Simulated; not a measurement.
Equation of state of magnesium, simple cubic

Level of theory: DFT, LDA (PW92), plane waves (420 eV) with PAW, scalar-relativistic. The PAW files were generated under PBE, with cores re-solved for the functional.

The cell is scaled uniformly from the relaxed one, with fractional coordinates and shape fixed. Energies are extrapolated to zero smearing, pressures are those at the given smearing. Magnetic state: spin not included.

```
V (Å³/atom)  E − E₀ (meV/atom)  P (GPa)
     22.779               36.9     4.21
     23.814               15.5     2.54
     24.850                3.8     1.18
     25.885                0.0     0.07
     26.920                2.8    -0.85
     27.956               10.9    -1.61
     28.991               23.5    -2.23
```

Q: Fit a third-order Birch-Murnaghan equation.

A: V₀ = 25.93 Å³/atom, B₀ = 25 GPa, B₀′ = 3.9.

Run times: 7 timed runs behind this took 0.53 to 0.82 s of wall time each (median 0.56 s), on 2 threads (processor not recorded). The program was a development build.
